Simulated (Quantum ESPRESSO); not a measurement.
# CdS, zinc blende or diamond type, strained in the (001) plane: a series in biaxial strain in the plane, part 5 of 6

Aim: how the results for CdS, zinc blende or diamond type, strained in the (001) plane change with biaxial strain in the plane.

Quantum ESPRESSO 7.5; plane-wave DFT, PBE, GBRV ultrasoft pseudopotentials.

So far. Step 3 (Variable-cell relaxation, -4 %):  The last row is no step: it is a fresh SCF in the final cell with a new plane-wave basis, -9 meV from the row before. Step 6 (Relaxing cell and ions, -3 %):  The last row is no step: it is a fresh SCF in the final cell with a new plane-wave basis, -7 meV from the row before.

## 9. Variable-cell relaxation, 3 %

File m7.relax.in:

```
&control
  prefix = 'm7.relax'
  outdir = './out'
  pseudo_dir = './pseudo'
  nstep = 40
  forc_conv_thr = 0.001
  calculation = 'vc-relax'
/
&system
  ibrav = 0
  nat = 4
  ntyp = 2
  ecutwfc = 50
  ecutrho = 250
  occupations = 'fixed'
/
&electrons
  conv_thr = 1e-10
  mixing_beta = 0.6
  electron_maxstep = 120
/
&ions
/
&cell
  cell_dofree = 'z'
  press_conv_thr = 0.3
/
ATOMIC_SPECIES
  Cd  112.4140  cd_pbe_v1.uspp.F.UPF
  S   32.0600  s_pbe_v1.4.uspp.F.UPF
CELL_PARAMETERS angstrom
  4.31344822842000 0.00000000000000 0.00000000000000
  0.00000000000000 4.31344822842000 0.00000000000000
  0.00000000000000 0.00000000000000 5.92164832000000
ATOMIC_POSITIONS crystal
  Cd  0.000000000000 0.000000000000 0.000000000000
  S   0.500000000000 0.000000000000 0.249999996600
  Cd  0.500000000000 0.500000000000 0.500000000000
  S   0.000000000000 0.500000000000 0.750000003400
K_POINTS automatic
  6 6 6 0 0 0
```

Started as:

```
$ OMP_NUM_THREADS=1 mpirun -n 4 pw.x -nk 4 -in m7.relax.in > m7.relax.out
```

The program printed:

```text
[banner, memory and clock lines left out]
Program PWSCF v.7.5 starts
[...]
Message from routine setup:
[...]
number of electrons       =        36.00
     number of Kohn-Sham states=           18
     kinetic-energy cutoff     =      50.0000  Ry
     charge density cutoff     =     250.0000  Ry
[...]
number of k points=    40
[...]
Dense  grid:    49609 G-vectors     FFT dimensions: (  45,  45,  60)
[...]
negative rho (up, down):  4.478E-02 0.000E+00
     Starting wfcs are   26 randomized atomic wfcs
[...]
negative rho (up, down):  4.340E-02 0.000E+00
[...]
estimated scf accuracy    <       0.22594666 Ry
[...]
negative rho (up, down):  4.424E-02 0.000E+00
[...]
estimated scf accuracy    <       0.06319323 Ry
[...]
negative rho (up, down):  4.462E-02 0.000E+00
[...]
estimated scf accuracy    <       0.00305884 Ry
[...]
negative rho (up, down):  4.463E-02 0.000E+00
[...]
estimated scf accuracy    <       0.00336078 Ry
[...]
negative rho (up, down):  4.468E-02 0.000E+00
[...]
estimated scf accuracy    <       0.00134478 Ry
[...]
negative rho (up, down):  4.471E-02 0.000E+00
[...]
estimated scf accuracy    <       0.00000296 Ry
[...]
negative rho (up, down):  4.474E-02 0.000E+00
[...]
estimated scf accuracy    <       0.00000128 Ry
[...]
negative rho (up, down):  4.474E-02 0.000E+00
[...]
estimated scf accuracy    <       0.00000034 Ry
[...]
negative rho (up, down):  4.474E-02 0.000E+00
[...]
estimated scf accuracy    <       0.00000020 Ry
[...]
negative rho (up, down):  4.474E-02 0.000E+00
[...]
estimated scf accuracy    <       0.00000006 Ry
[...]
negative rho (up, down):  4.474E-02 0.000E+00
[...]
estimated scf accuracy    <       0.00000001 Ry
[...]
negative rho (up, down):  4.474E-02 0.000E+00
[...]
estimated scf accuracy    <          2.1E-10 Ry
[...]
negative rho (up, down):  4.474E-02 0.000E+00
[...]
highest occupied level (ev):     4.4172
!    total energy              =    -277.83149982 Ry
     estimated scf accuracy    <          7.1E-11 Ry
[...]
one-electron contribution =     -85.88382337 Ry
     hartree contribution      =      68.49953647 Ry
     xc contribution           =     -95.58771034 Ry
     ewald contribution        =    -164.85950258 Ry
     convergence has been achieved in  13 iterations
     negative rho (up, down):  4.474E-02 0.000E+00
[...]
Total force =     0.000001     Total SCF correction =     0.000003
[...]
negative rho (up, down):  4.474E-02 0.000E+00
[...]
negative rho (up, down):  4.480E-02 0.000E+00
[...]
negative rho (up, down):  4.480E-02 0.000E+00
[...]
estimated scf accuracy    <       0.00000250 Ry
[...]
negative rho (up, down):  4.480E-02 0.000E+00
[...]
estimated scf accuracy    <       0.00000028 Ry
[...]
negative rho (up, down):  4.480E-02 0.000E+00
[...]
estimated scf accuracy    <       0.00000004 Ry
[...]
negative rho (up, down):  4.480E-02 0.000E+00
[...]
estimated scf accuracy    <          4.2E-09 Ry
[...]
negative rho (up, down):  4.480E-02 0.000E+00
[...]
estimated scf accuracy    <          2.8E-10 Ry
[...]
negative rho (up, down):  4.480E-02 0.000E+00
[...]
highest occupied level (ev):     4.4702
!    total energy              =    -277.83197872 Ry
     estimated scf accuracy    <          2.1E-11 Ry
[...]
one-electron contribution =     -85.51775952 Ry
     hartree contribution      =      68.37005805 Ry
     xc contribution           =     -95.59380379 Ry
     ewald contribution        =    -165.09047346 Ry
     convergence has been achieved in   6 iterations
     negative rho (up, down):  4.480E-02 0.000E+00
[...]
Total force =     0.000001     Total SCF correction =     0.000000
[...]
negative rho (up, down):  4.480E-02 0.000E+00
[...]
WARNING: bfgs curvature condition failed, Theta= 0.869
[...]
negative rho (up, down):  4.486E-02 0.000E+00
[...]
negative rho (up, down):  4.486E-02 0.000E+00
[...]
estimated scf accuracy    <       0.00000301 Ry
[...]
negative rho (up, down):  4.487E-02 0.000E+00
[...]
estimated scf accuracy    <       0.00000034 Ry
[...]
negative rho (up, down):  4.487E-02 0.000E+00
[...]
estimated scf accuracy    <       0.00000004 Ry
[...]
negative rho (up, down):  4.487E-02 0.000E+00
[...]
estimated scf accuracy    <          4.9E-09 Ry
[...]
negative rho (up, down):  4.487E-02 0.000E+00
[...]
estimated scf accuracy    <          3.5E-10 Ry
[...]
negative rho (up, down):  4.487E-02 0.000E+00
[...]
estimated scf accuracy    <          2.8E-11 Ry
[...]
negative rho (up, down):  4.487E-02 0.000E+00
[...]
estimated scf accuracy    <          8.7E-12 Ry
[...]
negative rho (up, down):  4.487E-02 0.000E+00
[...]
highest occupied level (ev):     4.5289
!    total energy              =    -277.83245870 Ry
     estimated scf accuracy    <          4.0E-13 Ry
[...]
one-electron contribution =     -85.11133376 Ry
     hartree contribution      =      68.22625317 Ry
     xc contribution           =     -95.60055644 Ry
     ewald contribution        =    -165.34682168 Ry
     convergence has been achieved in   8 iterations
     negative rho (up, down):  4.487E-02 0.000E+00
[...]
Total force =     0.000000     Total SCF correction =     0.000000
[...]
negative rho (up, down):  4.487E-02 0.000E+00
[...]
negative rho (up, down):  4.495E-02 0.000E+00
[...]
negative rho (up, down):  4.495E-02 0.000E+00
[...]
estimated scf accuracy    <       0.00000683 Ry
[...]
negative rho (up, down):  4.495E-02 0.000E+00
[...]
estimated scf accuracy    <       0.00000076 Ry
[...]
negative rho (up, down):  4.495E-02 0.000E+00
[...]
estimated scf accuracy    <       0.00000010 Ry
[...]
negative rho (up, down):  4.495E-02 0.000E+00
[...]
estimated scf accuracy    <       0.00000001 Ry
[...]
negative rho (up, down):  4.495E-02 0.000E+00
[...]
estimated scf accuracy    <          7.6E-10 Ry
[...]
negative rho (up, down):  4.495E-02 0.000E+00
[...]
estimated scf accuracy    <          6.4E-11 Ry
[...]
negative rho (up, down):  4.495E-02 0.000E+00
[...]
estimated scf accuracy    <          3.3E-11 Ry
[...]
negative rho (up, down):  4.495E-02 0.000E+00
[...]
highest occupied level (ev):     4.6177
!    total energy              =    -277.83308573 Ry
     estimated scf accuracy    <          6.7E-13 Ry
[...]
one-electron contribution =     -84.49408622 Ry
     hartree contribution      =      68.00763995 Ry
     xc contribution           =     -95.61074832 Ry
     ewald contribution        =    -165.73589114 Ry
     convergence has been achieved in   8 iterations
     negative rho (up, down):  4.495E-02 0.000E+00
[...]
Total force =     0.000000     Total SCF correction =     0.000000
[...]
negative rho (up, down):  4.495E-02 0.000E+00
[...]
negative rho (up, down):  4.506E-02 0.000E+00
[...]
negative rho (up, down):  4.506E-02 0.000E+00
[...]
estimated scf accuracy    <       0.00001540 Ry
[...]
negative rho (up, down):  4.507E-02 0.000E+00
[...]
estimated scf accuracy    <       0.00000173 Ry
[...]
negative rho (up, down):  4.507E-02 0.000E+00
[...]
estimated scf accuracy    <       0.00000023 Ry
[...]
negative rho (up, down):  4.507E-02 0.000E+00
[...]
estimated scf accuracy    <       0.00000003 Ry
[...]
negative rho (up, down):  4.507E-02 0.000E+00
[...]
estimated scf accuracy    <          1.4E-09 Ry
[...]
negative rho (up, down):  4.507E-02 0.000E+00
[...]
estimated scf accuracy    <          8.4E-11 Ry
[...]
negative rho (up, down):  4.507E-02 0.000E+00
[...]
estimated scf accuracy    <          3.1E-11 Ry
[...]
negative rho (up, down):  4.507E-02 0.000E+00
[...]
estimated scf accuracy    <          3.0E-12 Ry
[...]
negative rho (up, down):  4.507E-02 0.000E+00
[...]
highest occupied level (ev):     4.7527
!    total energy              =    -277.83381360 Ry
     estimated scf accuracy    <          9.0E-14 Ry
[...]
one-electron contribution =     -83.55079402 Ry
     hartree contribution      =      67.67310631 Ry
     xc contribution           =     -95.62618272 Ry
     ewald contribution        =    -166.32994317 Ry
     convergence has been achieved in   9 iterations
     negative rho (up, down):  4.507E-02 0.000E+00
[...]
Total force =     0.000000     Total SCF correction =     0.000000
[...]
negative rho (up, down):  4.507E-02 0.000E+00
[...]
negative rho (up, down):  4.520E-02 0.000E+00
[...]
negative rho (up, down):  4.520E-02 0.000E+00
[...]
estimated scf accuracy    <       0.00003499 Ry
[...]
negative rho (up, down):  4.522E-02 0.000E+00
[...]
estimated scf accuracy    <       0.00000398 Ry
[...]
negative rho (up, down):  4.522E-02 0.000E+00
[...]
estimated scf accuracy    <       0.00000051 Ry
[...]
negative rho (up, down):  4.522E-02 0.000E+00
[...]
estimated scf accuracy    <       0.00000006 Ry
[...]
negative rho (up, down):  4.522E-02 0.000E+00
[...]
estimated scf accuracy    <          3.0E-09 Ry
[...]
negative rho (up, down):  4.522E-02 0.000E+00
[...]
estimated scf accuracy    <          2.6E-10 Ry
[...]
negative rho (up, down):  4.522E-02 0.000E+00
[...]
estimated scf accuracy    <          2.2E-10 Ry
[...]
negative rho (up, down):  4.522E-02 0.000E+00
[...]
highest occupied level (ev):     4.9593
!    total energy              =    -277.83441275 Ry
     estimated scf accuracy    <          8.3E-13 Ry
[...]
one-electron contribution =     -82.09545656 Ry
     hartree contribution      =      67.15598966 Ry
     xc contribution           =     -95.64966936 Ry
     ewald contribution        =    -167.24527649 Ry
     convergence has been achieved in   8 iterations
     negative rho (up, down):  4.522E-02 0.000E+00
[...]
Total force =     0.000001     Total SCF correction =     0.000000
[...]
negative rho (up, down):  4.522E-02 0.000E+00
[...]
negative rho (up, down):  4.527E-02 0.000E+00
[...]
negative rho (up, down):  4.527E-02 0.000E+00
[...]
estimated scf accuracy    <       0.00000850 Ry
[...]
negative rho (up, down):  4.528E-02 0.000E+00
[...]
estimated scf accuracy    <       0.00000097 Ry
[...]
negative rho (up, down):  4.528E-02 0.000E+00
[...]
estimated scf accuracy    <       0.00000012 Ry
[...]
negative rho (up, down):  4.528E-02 0.000E+00
[...]
estimated scf accuracy    <       0.00000001 Ry
[...]
negative rho (up, down):  4.528E-02 0.000E+00
[...]
estimated scf accuracy    <          8.0E-10 Ry
[...]
negative rho (up, down):  4.528E-02 0.000E+00
[...]
estimated scf accuracy    <          5.9E-11 Ry
[...]
negative rho (up, down):  4.528E-02 0.000E+00
[...]
estimated scf accuracy    <          4.3E-11 Ry
[...]
negative rho (up, down):  4.528E-02 0.000E+00
[...]
highest occupied level (ev):     5.0628
!    total energy              =    -277.83448324 Ry
     estimated scf accuracy    <          9.6E-13 Ry
[...]
one-electron contribution =     -81.36077611 Ry
     hartree contribution      =      66.89451668 Ry
     xc contribution           =     -95.66138152 Ry
     ewald contribution        =    -167.70684229 Ry
     convergence has been achieved in   8 iterations
     negative rho (up, down):  4.528E-02 0.000E+00
[...]
Total force =     0.000001     Total SCF correction =     0.000000
[...]
negative rho (up, down):  4.528E-02 0.000E+00
[...]
number of electrons       =        36.00
     number of Kohn-Sham states=           18
     kinetic-energy cutoff     =      50.0000  Ry
     charge density cutoff     =     250.0000  Ry
[...]
```

Run time: 4.7 min. Hardware: 4 MPI ranks of Intel Xeon Platinum 8259CL at 2.50GHz (Skylake/Cascade Lake), shared host; peak memory 0.54 GiB; 19 min of CPU time.

Step by step:

```tsv
step	energy less that of the first step (eV)	largest force (eV/Å)	volume (Å³)
1	0.0000	0.0000	110.18
2	-0.0065	0.0000	109.73
3	-0.0130	0.0000	109.23
4	-0.0216	0.0000	108.49
5	-0.0315	0.0000	107.37
6	-0.0396	0.0000	105.69
7	-0.0406	0.0000	104.87
8	-0.0248	0.0000	104.87
```

```tsv
conventional cell, symmetrised	before	after	change
a (Å)	4.313	4.313	-0.0 %
b (Å)	4.313	4.313	-0.0 %
c (Å)	5.922	5.636	-4.8 %
volume (Å³/atom)	27.54	26.22	-4.8 %
```

The relaxed structure:

```xyz
4
Lattice="4.3134 0.0000 0.0000 0.0000 4.3134 0.0000 0.0000 0.0000 5.6364" Properties=species:S:1:pos:R:3 pbc="T T T"
Cd    0.0000    0.0000    0.0000
S     2.1567    0.0000    1.4091
Cd    2.1567    2.1567    2.8182
S     0.0000    2.1567    4.2273
```

 The last row is no step: it is a fresh SCF in the final cell with a new plane-wave basis, +16 meV from the row before, a sign that the cell is biased by the basis (Pulay stress).

This step gave:

| Quantity | Value |
| --- | --- |
| free energy | -3780.1150 eV |
| valence top, on the run's zero | 5.063 eV |

## 10. Self-consistent run, 3 %

File m7.scf.in:

```
&control
  prefix = 'm7.scf'
  outdir = './out'
  pseudo_dir = './pseudo'
  calculation = 'scf'
  tprnfor = .true.
/
&system
  ibrav = 0
  nat = 4
  ntyp = 2
  ecutwfc = 40
  ecutrho = 200
  occupations = 'fixed'
  nbnd = 22
/
&electrons
  conv_thr = 1e-09
  mixing_beta = 0.6
  electron_maxstep = 120
/
ATOMIC_SPECIES
  Cd  112.4140  cd_pbe_v1.uspp.F.UPF
  S   32.0600  s_pbe_v1.4.uspp.F.UPF
CELL_PARAMETERS angstrom
  4.31344822800000 0.00000000000000 0.00000000000000
  0.00000000000000 4.31344822800000 0.00000000000000
  0.00000000000000 0.00000000000000 5.63637379500000
ATOMIC_POSITIONS crystal
  Cd  0.000000000000 0.000000000000 0.000000000000
  S   0.500000000000 0.000000000000 0.249999864800
  Cd  0.500000000000 0.500000000000 0.500000000000
  S   0.000000000000 0.500000000000 0.750000135200
K_POINTS automatic
  6 6 6 0 0 0
```

Started as:

```
$ OMP_NUM_THREADS=1 mpirun -n 4 pw.x -nk 4 -in m7.scf.in > m7.scf.out
```

The program printed:

```text
[banner, memory and clock lines left out]
Program PWSCF v.7.5 starts
[...]
Message from routine setup:
[...]
number of electrons       =        36.00
     number of Kohn-Sham states=           22
     kinetic-energy cutoff     =      40.0000  Ry
     charge density cutoff     =     200.0000  Ry
[...]
number of k points=    40
[...]
Dense  grid:    33847 G-vectors     FFT dimensions: (  40,  40,  48)
[...]
negative rho (up, down):  4.067E-02 0.000E+00
     Starting wfcs are   26 randomized atomic wfcs
[...]
negative rho (up, down):  3.933E-02 0.000E+00
[...]
estimated scf accuracy    <       0.22180726 Ry
[...]
negative rho (up, down):  4.009E-02 0.000E+00
[...]
estimated scf accuracy    <       0.06359749 Ry
[...]
negative rho (up, down):  4.037E-02 0.000E+00
[...]
estimated scf accuracy    <       0.00173056 Ry
[...]
negative rho (up, down):  4.037E-02 0.000E+00
[...]
estimated scf accuracy    <       0.00024246 Ry
[...]
negative rho (up, down):  4.043E-02 0.000E+00
[...]
estimated scf accuracy    <       0.00002147 Ry
[...]
negative rho (up, down):  4.045E-02 0.000E+00
[...]
estimated scf accuracy    <       0.00001500 Ry
[...]
negative rho (up, down):  4.045E-02 0.000E+00
[...]
estimated scf accuracy    <       0.00000005 Ry
[...]
negative rho (up, down):  4.045E-02 0.000E+00
[...]
estimated scf accuracy    <       0.00000021 Ry
[...]
negative rho (up, down):  4.045E-02 0.000E+00
[...]
estimated scf accuracy    <       0.00000013 Ry
[...]
negative rho (up, down):  4.045E-02 0.000E+00
[...]
estimated scf accuracy    <       0.00000002 Ry
[...]
negative rho (up, down):  4.045E-02 0.000E+00
[...]
highest occupied, lowest unoccupied level (ev):     5.0630    5.9178
!    total energy              =    -277.83152300 Ry
     estimated scf accuracy    <          5.2E-10 Ry
[...]
one-electron contribution =     -81.35676919 Ry
     hartree contribution      =      66.89319507 Ry
     xc contribution           =     -95.66110656 Ry
     ewald contribution        =    -167.70684232 Ry
     convergence has been achieved in  11 iterations
     negative rho (up, down):  4.045E-02 0.000E+00
[...]
Total force =     0.000000     Total SCF correction =     0.000001
[...]
```

Wall time 34 s (4 MPI ranks); peak memory 0.41 GiB; 2.2 min of CPU time.

This step gave:

| Quantity | Value |
| --- | --- |
| free energy | -3780.0904 eV |
| conduction bottom, on the run's zero | 5.918 eV |
| gap by band count | 0.8549 eV |

## 11. Complex band structure, 3 %

File m7.cbs.in:

```
&inputcond
  outdir = './out'
  prefixl = 'm7.scf'
  band_file = 'm7.cbs'
  ikind = 0
  ewind = 4.0
  epsproj = 1e-05
  nz1 = 7
  energy0 = 3.0
  denergy = -0.1
/
3
  0.00000000 0.00000000 1.00000000
  0.50000000 0.00000000 1.00000000
  0.50000000 0.50000000 1.00000000
41
```

Started as:

```
$ OMP_NUM_THREADS=1 mpirun -n 4 pwcond.x -in m7.cbs.in > m7.cbs.out
```

The program printed:

```text
[banner, memory and clock lines left out]
Program PWCOND v.7.5 starts
[citation notice left out]

[...]
./out/m7.scf.save/

[...]
negative rho (up, down):  4.045E-02 0.000E+00
     Reading collected, re-writing distributed wavefunctions

===== INPUT FILE containing the left lead =====

     GEOMETRY:

     lattice parameter (alat)  =       8.1512  a.u.
     the volume                =     707.6941 (a.u.)^3
     the cross section         =      66.4426 (a.u.)^2
     l of the unit cell        =       1.3067 (alat)
[...]
0.3951140   0.0000000   2.9000000
 Left moving states:
   k1(2pi/a)   k2(2pi/a)   E-Ef (eV)
  -0.3951140   0.0000000   2.9000000
[... further energies and points left out ...]
---  E-Ef =   -0.9000000  k =    0.5000000   0.5000000
---  ie =         40  ik =          3
 Nchannels of the left tip =            0
 Right moving states:
   k1(2pi/a)   k2(2pi/a)   E-Ef (eV)
 Left moving states:
   k1(2pi/a)   k2(2pi/a)   E-Ef (eV)

---  E-Ef =   -1.0000000  k =    0.5000000   0.5000000
---  ie =         41  ik =          3
 Nchannels of the left tip =            0
 Right moving states:
   k1(2pi/a)   k2(2pi/a)   E-Ef (eV)
 Left moving states:
   k1(2pi/a)   k2(2pi/a)   E-Ef (eV)

[...]
```

Run time: 8.4 min. Hardware: 4 MPI ranks; peak memory 0.35 GiB; 34 min of CPU time.

K across = (0, 0) in the cell's reciprocal vectors; values within 0.0025 1/Å of each other count once, columns are sorted by size at each energy, a dash where no further value was kept. Table of Im kz of the slowest decaying states by energy, zero at the highest filled level of the SCF mesh:

```tsv
energy (eV)	decay 1 (Å⁻¹)	decay 2 (Å⁻¹)	decay 3 (Å⁻¹)
-1.00	1.05	1.32	1.66
-0.90	1.05	1.32	1.66
-0.70	1.03	1.30	1.61
-0.60	1.02	1.30	1.59
-0.40	0.996	1.28	1.57
-0.30	0.984	1.28	1.57
-0.20	0.972	1.27	1.58
0.00	0.007	0.209	0.946
0.10	0.052	0.253	0.932
0.20	0.067	0.288	0.919
0.40	0.078	0.344	0.89
0.50	0.077	0.367	0.876
0.70	0.06	0.407	0.846
0.80	0.038	0.424	0.817
0.90	0.439	0.793	0.839
1.10	0.466	0.754	0.816
1.20	0.478	0.736	0.802
1.30	0.489	0.718	0.787
1.50	0.509	0.683	0.756
1.60	0.517	0.666	0.74
1.80	0.532	0.63	0.705
1.90	0.539	0.612	0.687
2.00	0.545	0.592	0.669
2.20	0.551	0.556	0.631
2.30	0.529	0.56	0.612
2.40	0.506	0.565	0.592
2.60	0.454	0.551	0.571
2.70	0.425	0.529	0.574
2.90	0.359	0.484	0.578
3.00	0.319	0.459	0.579
```

(Part 5 of 6 ends here.)

[Logs are printed without paths, hosts, clocks, repeated set-up lines and the standing remarks that a program may print on its own settings, such as how far it seeks lower states.]

[Hosts, paths, dates, database ids (printed as entryN), source tags and the programs' standing remarks are cut or masked in the printed files.]

[Maps of the electrostatic potential energy from the unnamed code leave out the sawtooth potential of an applied field or a dipole correction, so their vacuum need not be flat; planar profiles and work functions include it.]
